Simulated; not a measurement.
Computed with DFT PBE, scalar-relativistic, plane waves, PAW. Each cell gets a short relaxation within its symmetry: 420 eV, a coarse mesh through Γ, smearing of 0.15 eV, at most 16 steps to 0.08 eV/Å and 0.8 GPa. No spin polarisation. Energies are free energies per atom, good to about 0.1 eV/atom between metallic cells, end volumes are rough, and groups of ends are read at 0.1 Å.

The elements of MgZn3Se3S can share one set of fixed sites in Pm-3m (No. 221) in more than one way. Two unrelaxed cells with guessed sizes:

First order: Mg on 1a; Zn on 3c; Se on 3d; S on 1b.

Space group Pm-3m (No. 221). a = 5.531 Å, b = 5.531 Å, c = 5.531 Å, α = 90.00°, β = 90.00°, γ = 90.00°
| atom | site | symmetry | x | y | z |
| --- | --- | --- | --- | --- | --- |
| Mg | 1a | m-3m | 0.0000 | 0.0000 | 0.0000 |
| Zn | 3c | 4/mm.m | 0.0000 | 0.5000 | 0.5000 |
| Se | 3d | 4/mm.m | 0.5000 | 0.0000 | 0.0000 |
| S | 1b | m-3m | 0.5000 | 0.5000 | 0.5000 |

Second order: Mg on 1b; Zn on 3c; Se on 3d; S on 1a.

Space group Pm-3m (No. 221). a = 5.634 Å, b = 5.634 Å, c = 5.634 Å, α = 90.00°, β = 90.00°, γ = 90.00°
```json
{"atom": "Mg", "site": "1b", "symmetry": "m-3m", "x": "0.5000", "y": "0.5000", "z": "0.5000"}
{"atom": "Zn", "site": "3c", "symmetry": "4/mm.m", "x": "0.0000", "y": "0.5000", "z": "0.5000"}
{"atom": "Se", "site": "3d", "symmetry": "4/mm.m", "x": "0.5000", "y": "0.0000", "z": "0.0000"}
{"atom": "S", "site": "1a", "symmetry": "m-3m", "x": "0.0000", "y": "0.0000", "z": "0.0000"}
```

Question: Which choice of sites is favoured after relaxing, and by what margin per atom?

Answer: The first ends lower, by about 0.46 eV/atom. Both keep their space group. The first ends at 19.4 Å³/atom with a = 5.376 Å. Mg has 6 Se at 2.69 Å; Zn is surrounded by 2 S at 2.69 Å and 4 Se at 2.69 Å; around Se lie 2 Mg at 2.69 Å and 4 Zn at 2.69 Å; S has 6 Zn at 2.69 Å. The second ends at 19.9 Å³/atom with a = 5.419 Å. Mg is surrounded by 6 Zn at 2.71 Å; Zn has 2 Mg at 2.71 Å and 4 Se at 2.71 Å; Se is surrounded by 2 S at 2.71 Å and 4 Zn at 2.71 Å; S has 6 Se at 2.71 Å. The lowest end of the whole screen lies 0.28 eV/atom under the better of the two.

Both are trial structures, held by their symmetry.

Of two of the runs behind this (PBE cell relaxation; inputs of 8 atoms), the shorter took 18 s of wall time and the longer 20 s, on one thread of Intel Xeon at 2.7 GHz. Launch command: `dft run input.yaml --threads 1 --pin off --max-ram 2560MiB --backend cpu --events-out ev --progress --plain --runs-dir out`. The hosts were shared, and the program was a development build.
